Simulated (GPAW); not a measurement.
# KF (Carobbiite, Fm-3m): the F K absorption edge, part 2 of 3

Aim: the dependence of the F K near-edge features of KF (Carobbiite, Fm-3m) on volume.

GPAW 26.7.0; X-ray absorption from dipole matrix elements to empty bands, plane-wave PAW PBE.

So far. Step 2 (Ground state of the crystal): The mesh shows a gap of 6.18 eV, so the hole is first treated in a charged cell, without the excited electron.

## (4) Spectrum with FCH, F atom 2

The holes are 6.5 Å apart. In GPAW the data set carries the hole's charge, so charge=0 means a charged cell and charge=-1 a neutral one. The excited electron is left out and a uniform background balances the charge. After the field has converged, empty bands are computed with the density fixed and the dipole matrix elements are summed.

The absorber has 6 K at 2.67 Å (octahedral, site symmetry m-3m).

xas.py

```python
import numpy as np
from ase import Atoms
from ase.parallel import parprint, paropen
from gpaw import GPAW, PW, FermiDirac, Mixer, MixerDif, setup_paths
from gpaw.test import gen
setup_paths.insert(0, '.')
gen('F', name='fch1s', xcname='PBE', corehole=(1, 0, 1), write_xml=True)
from gpaw.mpi import world
world.barrier()

atoms = Atoms('K6F6',
    cell=[[2.67185, 5.3437, 2.67185],
     [2.67185, -5.3437, 2.67185],
     [2.67185, -2.67185, -5.3437]],
    scaled_positions=[[0, 0, 0],
     [0.66666667, 0, 0.33333333],
     [0.5, 0.5, 0],
     [0.33333333, 0, 0.66666667],
     [0.16666667, 0.5, 0.33333333],
     [0.83333333, 0.5, 0.66666667],
     [0.75, 0.25, 0],
     [0.41666667, 0.25, 0.33333333],
     [0.25, 0.75, 0],
     [0.08333333, 0.25, 0.66666667],
     [0.91666667, 0.75, 0.33333333],
     [0.58333333, 0.75, 0.66666667]],
    pbc=True)
atoms.calc = calc = GPAW(legacy_gpaw=True, mode=PW(500), xc='PBE', setups={6: 'fch1s'},
    kpts={'size': (3, 2, 3), 'gamma': True}, occupations=FermiDirac(0.02),
    charge=0, mixer=Mixer(0.1, 5, 50), maxiter=150,
    convergence={'density': 0.0001}, txt='scf.txt')
energy = atoms.get_potential_energy() + calc.get_reference_energy()
ef = calc.get_fermi_level()
out = dict(energy=energy, fermi=ef, forces=atoms.get_forces().tolist())
parprint(f'all-electron energy {energy:.4f} eV, Fermi level {ef:.4f} eV')
ev = np.array([[calc.get_eigenvalues(k, s) for k in range(len(calc.get_ibz_k_points()))] for s in range(calc.get_number_of_spins())])
out['homo'], out['lumo'], out['counts'] = ev[ev < ef].max(), ev[ev > ef].min(), sorted(set((ev < ef).sum((0, 2)).tolist()))
out['filled'] = (ev[:, 0] < ef).sum(1).tolist()

from ase.units import Ha
from gpaw.xas import dipole_matrix_elements
nb = int(calc.get_number_of_electrons() / 2) + 139
top, nb = nb, nb + 8 + nb // 12
nscf = calc.fixed_density(kpts={'size': (3, 3, 3), 'gamma': True}, nbands=nb,
    convergence={'bands': top, 'eigenstates': 1e-5}, maxiter=60, txt='nscf.txt')
cell = atoms.cell.array
ops = [cell.T @ U.T @ np.linalg.inv(cell.T) for U in nscf.wfs.kd.symmetry.op_scc]
filled = [48]  # bands filled in the ground state, by spin
E = np.arange(-6, 34, 0.1)
fwhm = np.interp(E, [4, 25], [0.9, 3.5])
Y, X, zero, highest = 0, 0, 1e9, 1e9
for spin in range(nscf.get_number_of_spins()):
    wfs = nscf.wfs
    A = dipole_matrix_elements(wfs.setups[6])
    eps = np.zeros((wfs.kd.nibzkpts, nb))
    d = np.zeros((3, A.shape[1], wfs.kd.nibzkpts, nb), complex)
    for kpt in wfs.kpt_u:
        if kpt.s == spin and 6 in kpt.P_ani:
            eps[kpt.k] = kpt.eps_n * Ha
            d[:, :, kpt.k] = (kpt.weight * wfs.nspins / 2) ** 0.5 * np.inner(A, kpt.P_ani[6])
    world.sum(eps)
    world.sum(d)
    T = np.einsum('amkn,bmkn->abkn', d, d.conj()).real
    T = sum(np.einsum('ai,ijkn,bj->abkn', R, T, R) for R in ops) / len(ops)
    empty = np.ones_like(eps, bool) & (np.arange(nb) >= filled[spin])
    zero, highest = min(zero, eps[empty].min()), min(highest, eps[:, top - 1].min())
    lines = [(eps, T, empty)] if spin == 0 else lines + [(eps, T, empty)]
for eps, T, empty in lines:
    f = np.einsum('aakn->akn', T).reshape(3, -1)
    x = eps.ravel() - zero
    w = np.interp(x, E, fwhm) / 2.35482
    g = np.exp(-0.5 * ((E[:, None] - x) / w) ** 2) / (w * (2 * np.pi) ** 0.5)
    Y = Y + (f * empty.ravel()) @ g.T
    X = X + (f * ~empty.ravel()) @ g.T
out.update(E=E.round(2).tolist(), xas=Y.tolist(), xes=X.tolist(), zero=zero, valid=highest - zero, nk=len(eps), nb=nb)
for i in range(0, len(E), 10):
    parprint(f'{E[i]:7.2f}', *(f'{v:10.3e}' for v in Y[:, i]))
import json
with paropen('out.json', 'w') as f:
    json.dump(out, f)
```

The run is started by

```bash
OMP_NUM_THREADS=1 mpirun -n 2 gpaw python xas.py
```

Numbers of over 12 decimals in the logs are rounded to 6 here.

Log:

```text
Input parameters:
  convergence: {density: 0.0001}
  kpts: {gamma: True,
         size: (3, 2, 3)}
  maxiter: 150
  mixer: {backend: pulay,
          beta: 0.1,
          method: separate,
          nmaxold: 5,
          weight: 50}
  mode: {ecut: 500.0,
         name: pw}
  occupations: {fixmagmom: False,
                name: fermi-dirac,
                width: 0.02}
  setups: {6: fch1s}
  xc: PBE

Initialize ...

[... PAW data sets ...]

Reference energy: -113869.959210  # eV

Spin-paired calculation

[... convergence settings ...]
Symmetries present (total): 2
  [... symmetry matrices ...]

18 k-points: 3 x 2 x 3 Monkhorst-Pack grid + [0.000000,1/4,0.000000]
8 k-points in the irreducible part of the Brillouin zone
       k-points in crystal coordinates                weights
   0:     0.00000000    0.00000000    0.00000000          1/18
   1:     0.00000000    0.00000000    0.33333333          2/18
   2:     0.00000000    0.50000000    0.00000000          1/18
   3:     0.00000000    0.50000000    0.33333333          2/18
   4:     0.33333333    0.00000000    0.00000000          4/18
   5:     0.33333333    0.00000000    0.33333333          2/18
   6:     0.33333333    0.50000000    0.00000000          4/18
   7:     0.33333333    0.50000000    0.33333333          2/18

Wave functions: Plane wave expansion
  Cutoff energy: 500.000 eV
  Number of coefficients (min, max): 5797, 5835
  Pulay-stress correction: 0.000000 eV/Ang^3 (de/decut=0.000000)
  Using FFTW library
  Wavefunction extrapolation:
    Improved wavefunction reuse through dual PAW basis

Occupation numbers: Fermi-Dirac:
  width: 0.0200  # eV

Eigensolver
   Davidson(niter=2)

Densities:
  Coarse grid: 35*35*35 grid
  Fine grid: 70*70*70 grid
  Total Charge: 1.000000

Density mixing:
  Method: separate
  Backend: pulay
  Linear mixing parameter: 0.1
  old densities: 5
  Width of damping distribution: 1.1
  Damping of long wavelength oscillations: 50

[... Hamiltonian set-up ...]
Number of atoms: 12
Number of atomic orbitals: 54
Number of bands in calculation: 54
Number of valence electrons: 96
Bands to converge: occupied

... initialized

Initializing position-dependent things.

Density initialized from atomic densities
Creating initial wave functions:
  54 bands from LCAO basis set

                 F
               K      F

              F  K
                F
         K            K
              K     F

               K
              F

Atomic positions and initial magnetic moments

Positions:
   0 K      0.000000    0.000000    0.000000    ( 0.0000,  0.0000,  0.0000)
   1 K      2.671850    2.671850    0.000000    ( 0.0000,  0.0000,  0.0000)
   2 K      2.671850    0.000000    2.671850    ( 0.0000,  0.0000,  0.0000)
   3 K      2.671850   -0.000000   -2.671850    ( 0.0000,  0.0000,  0.0000)
   4 K      2.671850   -2.671850    0.000000    ( 0.0000,  0.0000,  0.0000)
   5 K      5.343700   -0.000000   -0.000000    ( 0.0000,  0.0000,  0.0000)
   6 F      2.671850    2.671850    2.671850    ( 0.0000,  0.0000,  0.0000)
   7 F      2.671850    0.000000    0.000000    ( 0.0000,  0.0000,  0.0000)
   8 F      2.671850   -2.671850    2.671850    ( 0.0000,  0.0000,  0.0000)
   9 F      2.671850   -2.671850   -2.671850    ( 0.0000,  0.0000,  0.0000)
  10 F      5.343700    0.000000    2.671850    ( 0.0000,  0.0000,  0.0000)
  11 F      5.343700   -2.671850   -0.000000    ( 0.0000,  0.0000,  0.0000)

Unit cell:
           periodic     x           y           z      points  spacing
  1. axis:    yes    2.671850    5.343700    2.671850    35     0.1548
  2. axis:    yes    2.671850   -5.343700    2.671850    35     0.1763
  3. axis:    yes    2.671850   -2.671850   -5.343700    35     0.1619

  Lengths:   6.544669   6.544669   6.544669
  Angles:   80.405932 120.000000 109.471221

Effective grid spacing dv^(1/3) = 0.1748

iter:   1   -77.579082
iter:   2   -74.110446   -1.05  -1.21
iter:   3   -69.669279   -0.47  -1.28
iter:   4   -69.346498   -1.41  -1.43
iter:   5   -69.349964   -1.58  -1.54
iter:   6   -69.262786   -1.93  -2.00
iter:   7   -69.410399   -1.31  -2.20
iter:   8   -69.201248   -1.85  -2.06
iter:   9   -69.223937   -2.16  -2.78
iter:  10   -69.203282c  -3.03  -2.60
iter:  11   -69.203209c  -3.96  -3.37
iter:  12   -69.203411c  -4.86  -3.39
iter:  13   -69.203212c  -4.80  -3.58
iter:  14   -69.203221c  -5.25  -3.74
iter:  15   -69.203230c  -5.99  -3.75
iter:  16   -69.203220c  -6.31  -3.87
iter:  17   -69.203221c  -6.83  -3.95
iter:  18   -69.203224c  -7.18  -4.05c
iter:  19   -69.203228c  -6.21  -4.16c
iter:  20   -69.203230c  -5.88  -4.47c
iter:  21   -69.203225c  -6.55  -4.35c
iter:  22   -69.203226c  -6.87  -5.03c
iter:  23   -69.203225c  -8.08c -4.95c

Converged after 23 iterations.

Dipole moment: (0.085487, 1.551202, 0.085487) |e|*Ang

Energy contributions relative to reference atoms: (reference = -113869.959210)

Kinetic:        +35.041138
Potential:      -43.978199
External:        +0.000000
XC:             -57.809088
Entropy (-ST):   -0.000000
Local:           -2.457076
SIC:             +0.000000
--------------------------
Free energy:    -69.203225
Extrapolated:   -69.203225

Showing only first 2 kpts
 Kpt  Band  Eigenvalues  Occupancy
  0    46      0.12410    2.00000
  0    47      0.12667    2.00000
  0    48      5.68421    0.00000
  0    49      8.37833    0.00000

  1    46      0.05359    2.00000
  1    47      0.10081    2.00000
  1    48      6.46219    0.00000
[...]
Fermi level: 1.39069

Gap: 5.558 eV
Transition (v -> c):
  (s=0, k=0, n=47, [0.00, 0.00, 0.00]) -> (s=0, k=0, n=48, [0.00, 0.00, 0.00])
No difference between direct/indirect transitions

Forces in eV/Ang:
  0 K    -0.01430    0.74415   -0.01430
  1 K    -0.04646    0.04698   -0.77230
  2 K     0.01463   -0.74367    0.01463
  3 K    -0.77230    0.04698   -0.04646
  4 K     0.77224   -0.04704    0.04645
  5 K     0.04645   -0.04704    0.77224
  6 F     0.00602   -0.00713    0.00602
  7 F     0.00025   -0.00314    0.00612
  8 F    -0.00267    0.00343   -0.00267
  9 F     0.00612   -0.00314    0.00025
 10 F    -0.08181    0.00298    0.07611
 11 F     0.07611    0.00298   -0.08181
Scalar-relativistic atomic PBE calculation for F (Fluorine, Z=9)
Core hole in 1s state (1s occupation: 1.0)
300 radial gridpoints.
|------------------------------------------------|
|------------------------------------------------|
[... the atom generator's iteration count ...]

Energy contributions:
-------------------------
Kinetic:      +73.588488
XC:            -7.935782
Potential:   -139.373169
-------------------------
Total:        -73.720463

state      eigenvalue         ekin         rmax
-----------------------------------------------
1s^1.0 :   -27.692732    39.310127        0.112
2s^2.0 :    -1.892673     5.152084        0.708
2p^5.0 :    -1.207400     4.794839        0.607
-----------------------------------------------
(units: Bohr and Hartree)

Generating PAW setup
Kinetic energy of the core from tauc = 39.350845
Cutoffs:
rc(s)=1.200
rc(p)=1.200
rc(d)=1.200
rc(vbar)=1.080
rc(comp)=1.200
rc(nct)=1.200

Kinetic energy of the core states: 39.310127
Charge: 1.0
Core electrons: 1.0
Valence electrons: 7.0
Pseudo-core charge: 0.000097
Shape function alpha=6.944
Pseudo-electron charge 5.400158
state    eigenvalue         norm
--------------------------------
2s(2) :    -1.892673     1.038845
*s    :    -0.892673
2p(5) :    -1.207400     0.664474
*p    :    -0.207400
*d    :     0.000000
--------------------------------

Diagonalizing with gridspacing h=0.050

state   all-electron     PAW
-------------------------------
2s:      -1.892673    -1.894840
2p:      -1.207400    -1.210195
*d:                   -0.059772
*f:                   -0.013415
-------------------------------
all-electron energy -113939.1624 eV, Fermi level 1.3907 eV
[...]
31.00  2.093e-05  2.018e-05  2.093e-05
  32.00  2.073e-05  2.020e-05  2.073e-05
  33.00  2.286e-05  2.298e-05  2.286e-05
```

The job ended after 3.7 min (2 MPI ranks of Arm Neoverse V1, shared host; peak memory 0.47 GiB; 7.4 min of CPU time).

The F K spectrum, F atom 2, full core hole (charged cell) (energy from the lowest empty level; intensity scaled to a mean of 1 over the first 20 eV):

```
E (eV)  intensity
  -2.0       0.00
  -1.0       0.00
   0.0       0.01
   1.0       0.09
   2.0       1.09
   3.0       2.71
   4.0       0.67
   5.0       0.95
   6.0       1.48
   7.0       1.19
   8.0       0.64
   9.0       0.53
  10.0       0.60
  11.0       0.69
  12.0       0.73
  13.0       0.50
  14.0       0.40
  15.0       0.72
  16.0       1.15
  17.0       1.60
  18.0       1.93
  19.0       1.69
  20.0       1.10
  21.0       0.67
  22.0       0.51
  23.0       0.53
  24.0       0.66
  25.0       0.82
  26.0       0.94
  27.0       0.96
  28.0       0.90
  29.0       0.79
  30.0       0.68
```

Main maxima below 24 eV (height): 2.7 eV (3.13), 5.7 eV (1.60), 11.7 eV (0.74) and 18.1 eV (1.93). A K edge sees empty p states on the absorber.

The hole costs E(hole) − E(ground) = 688.74 eV, and the lowest empty level of the hole cell on the spectrum's mesh lies at 5.68 eV, which puts the zero at 694.43 eV. One term is added: -9.97 eV, since the hole is spin-paired here and a spin-polarised one costs that much less in the free atom (computed apart). The photon energy is then 684.46 eV. The functional and the charged cell's background leave an error of a few eV in such absolute values.

## (5) Reference energy of the supercell

The cell changes for the next run, so it gets a reference energy of its own.

The cell differs from the one that the last finished run ended in (a 6.545 → 6.411 Å, b 6.545 → 6.411 Å, c 6.545 → 6.411 Å).

scf.py

```python
import numpy as np
from ase import Atoms
from ase.parallel import parprint, paropen
from gpaw import GPAW, PW, FermiDirac, Mixer, MixerDif, setup_paths
from gpaw.test import gen
setup_paths.insert(0, '.')
gen('F', name='nch1s', xcname='PBE', corehole=(1, 0, 0), write_xml=True)
from gpaw.mpi import world
world.barrier()

atoms = Atoms('K6F6',
    cell=[[2.61730714, 5.23461429, 2.61730714],
     [2.61730714, -5.23461429, 2.61730714],
     [2.61730714, -2.61730714, -5.23461429]],
    scaled_positions=[[0, 0, 0],
     [0.66666667, 0, 0.33333333],
     [0.5, 0.5, 0],
     [0.33333333, 0, 0.66666667],
     [0.16666667, 0.5, 0.33333333],
     [0.83333333, 0.5, 0.66666667],
     [0.75, 0.25, 0],
     [0.41666667, 0.25, 0.33333333],
     [0.25, 0.75, 0],
     [0.08333333, 0.25, 0.66666667],
     [0.91666667, 0.75, 0.33333333],
     [0.58333333, 0.75, 0.66666667]],
    pbc=True)
atoms.calc = calc = GPAW(legacy_gpaw=True, mode=PW(500), xc='PBE', setups={6: 'nch1s'},
    kpts={'size': (3, 2, 3), 'gamma': True}, occupations=FermiDirac(0.02),
    charge=0, mixer=Mixer(0.1, 5, 50), maxiter=150,
    convergence={'density': 0.0001}, txt='scf.txt')
energy = atoms.get_potential_energy() + calc.get_reference_energy()
ef = calc.get_fermi_level()
out = dict(energy=energy, fermi=ef, forces=atoms.get_forces().tolist())
parprint(f'all-electron energy {energy:.4f} eV, Fermi level {ef:.4f} eV')
ev = np.array([[calc.get_eigenvalues(k, s) for k in range(len(calc.get_ibz_k_points()))] for s in range(calc.get_number_of_spins())])
out['homo'], out['lumo'], out['counts'] = ev[ev < ef].max(), ev[ev > ef].min(), sorted(set((ev < ef).sum((0, 2)).tolist()))
out['filled'] = (ev[:, 0] < ef).sum(1).tolist()
import json
with paropen('out.json', 'w') as f:
    json.dump(out, f)
```

The run is started by

```bash
OMP_NUM_THREADS=1 mpirun -n 2 gpaw python scf.py
```

Log:

```text
Input parameters:
  convergence: {density: 0.0001}
  kpts: {gamma: True,
         size: (3, 2, 3)}
  maxiter: 150
  mixer: {backend: pulay,
          beta: 0.1,
          method: separate,
          nmaxold: 5,
          weight: 50}
  mode: {ecut: 500.0,
         name: pw}
  occupations: {fixmagmom: False,
                name: fermi-dirac,
                width: 0.02}
  setups: {6: nch1s}
  xc: PBE

Initialize ...

[...]
2s(2) :    -1.098729     1.064204
*s    :    -0.098729
2p(5) :    -0.408283     0.779362
*p    :     0.591717
*d    :     0.000000
--------------------------------

Diagonalizing with gridspacing h=0.050

state   all-electron     PAW
-------------------------------
2s:      -1.098729    -1.100423
2p:      -0.408283    -0.410405
*d:                    0.052031
*f:                    0.079032
-------------------------------
all-electron energy -114627.6599 eV, Fermi level 1.8110 eV
[key lines of the parts left out:]
Converged after 20 iterations.
Dipole moment: (0.000000, -0.000000, 0.000000) |e|*Ang
Free energy:    -49.655735
Fermi level: 1.81104
```

It took 63 s on 2 MPI ranks; peak memory 0.29 GiB.

Reference energy: -114627.660 eV with the cores included.

## (6) Spectrum with FCH, F atom 2

Shorter bonds are expected to push antibonding states and scattering resonances up, and longer ones down; the cell is scaled to test that.

Changed against the first core-hole run: volume scale from 1 to 0.94.

Changes to xas.py since step 4:

```diff
@@ -11,5 +11,5 @@
 atoms = Atoms('K6F6',
-    cell=[[2.67185, 5.3437, 2.67185],
-     [2.67185, -5.3437, 2.67185],
-     [2.67185, -2.67185, -5.3437]],
+    cell=[[2.61730714, 5.23461429, 2.61730714],
+     [2.61730714, -5.23461429, 2.61730714],
+     [2.61730714, -2.61730714, -5.23461429]],
     scaled_positions=[[0, 0, 0],
@@ -41,3 +41,3 @@
 from gpaw.xas import dipole_matrix_elements
-nb = int(calc.get_number_of_electrons() / 2) + 139
+nb = int(calc.get_number_of_electrons() / 2) + 131
 top, nb = nb, nb + 8 + nb // 12
```

The run is started by

```bash
OMP_NUM_THREADS=1 mpirun -n 2 gpaw python xas.py
```

Log:

```text
Input parameters:
  convergence: {density: 0.0001}
  kpts: {gamma: True,
         size: (3, 2, 3)}
  maxiter: 150
  mixer: {backend: pulay,
          beta: 0.1,
          method: separate,
          nmaxold: 5,
          weight: 50}
  mode: {ecut: 500.0,
         name: pw}
  occupations: {fixmagmom: False,
                name: fermi-dirac,
                width: 0.02}
  setups: {6: fch1s}
  xc: PBE

Initialize ...

[...]
*p    :    -0.207400
*d    :     0.000000
--------------------------------

Diagonalizing with gridspacing h=0.050

state   all-electron     PAW
-------------------------------
2s:      -1.892673    -1.894840
2p:      -1.207400    -1.210195
*d:                   -0.059772
*f:                   -0.013415
-------------------------------
all-electron energy -113939.2719 eV, Fermi level 2.0265 eV
[...]
32.00  2.039e-05  1.958e-05  2.039e-05
  33.00  1.972e-05  1.913e-05  1.974e-05
[key lines of the parts left out:]
Converged after 19 iterations.
Dipole moment: (0.084790, 1.480565, 0.084794) |e|*Ang
Free energy:    -69.312722
Fermi level: 2.02648
```

The job ended after 4.4 min (2 MPI ranks; peak memory 0.5 GiB).

```
E (eV)  first run  this run
  -2.0       0.00      0.00
  -1.0       0.00      0.00
   0.0       0.01      0.01
   1.0       0.09      0.10
   2.0       1.09      1.22
   3.0       2.71      2.62
   4.0       0.67      0.63
   5.0       0.95      0.99
   6.0       1.48      1.49
   7.0       1.19      1.21
   8.0       0.64      0.65
   9.0       0.53      0.53
  10.0       0.60      0.62
  11.0       0.69      0.67
  12.0       0.73      0.75
  13.0       0.50      0.62
  14.0       0.40      0.40
  15.0       0.72      0.56
  16.0       1.15      0.97
  17.0       1.60      1.39
  18.0       1.93      1.83
  19.0       1.69      1.91
  20.0       1.10      1.44
  21.0       0.67      0.88
  22.0       0.51      0.58
  23.0       0.53      0.50
  24.0       0.66      0.55
  25.0       0.82      0.70
  26.0       0.94      0.86
  27.0       0.96      0.95
  28.0       0.90      0.96
  29.0       0.79      0.89
  30.0       0.68      0.77
```

Against the first run the r.m.s. difference is 12 %. The highest intensity below 16 eV goes from 2.7 eV (3.13) to 2.7 eV (3.29).

The photon energy of the zero moves by +0.32 eV.

## (7) Supercell without a hole, the energy reference

The cell changes for the next run, so it gets a reference energy of its own.

The cell differs from the one that the last finished run ended in (a 6.411 → 6.479 Å, b 6.411 → 6.479 Å, c 6.411 → 6.479 Å).

Changes to scf.py since step 5:

```diff
@@ -11,5 +11,5 @@
 atoms = Atoms('K6F6',
-    cell=[[2.61730714, 5.23461429, 2.61730714],
-     [2.61730714, -5.23461429, 2.61730714],
-     [2.61730714, -2.61730714, -5.23461429]],
+    cell=[[2.64485977, 5.28971954, 2.64485977],
+     [2.64485977, -5.28971954, 2.64485977],
+     [2.64485977, -2.64485977, -5.28971954]],
     scaled_positions=[[0, 0, 0],
```

The run is started by

```bash
OMP_NUM_THREADS=1 mpirun -n 2 gpaw python scf.py
```

Log:

```text
Input parameters:
  convergence: {density: 0.0001}
  kpts: {gamma: True,
         size: (3, 2, 3)}
  maxiter: 150
  mixer: {backend: pulay,
          beta: 0.1,
          method: separate,
          nmaxold: 5,
          weight: 50}
  mode: {ecut: 500.0,
         name: pw}
  occupations: {fixmagmom: False,
                name: fermi-dirac,
                width: 0.02}
  setups: {6: nch1s}
  xc: PBE

Initialize ...

[...]
2s(2) :    -1.098729     1.064204
*s    :    -0.098729
2p(5) :    -0.408283     0.779362
*p    :     0.591717
*d    :     0.000000
--------------------------------

Diagonalizing with gridspacing h=0.050

state   all-electron     PAW
-------------------------------
2s:      -1.098729    -1.100423
2p:      -0.408283    -0.410405
*d:                    0.052031
*f:                    0.079032
-------------------------------
all-electron energy -114627.8131 eV, Fermi level 1.5274 eV
[key lines of the parts left out:]
Converged after 17 iterations.
Dipole moment: (0.000000, 0.000000, 0.000000) |e|*Ang
Free energy:    -49.808970
Fermi level: 1.52736
```

Elapsed: 45 s, on 2 MPI ranks; peak memory 0.29 GiB.

Reference energy: -114627.813 eV with the cores included.

[end of part 2 of 3]

[Banner, clock and machine lines of the logs are left out without a mark of their own.]

[Logs are printed without paths, hosts, clocks, repeated set-up lines and the standing remarks that a program may print on its own settings, such as how far it seeks lower states.]

[Hosts, paths, dates, database ids (printed as entryN), source tags and the programs' standing remarks are cut or masked in the printed files.]

[Lists of maxima count a maximum above −3 eV only where it reaches 4 % of the highest in the window and stands out from its surroundings by 2 % of it (1.5 % where it reaches 55 %); shoulders and weaker maxima are passed over, and of the rest the first, up to two pre-edge ones and the few strongest are named.]
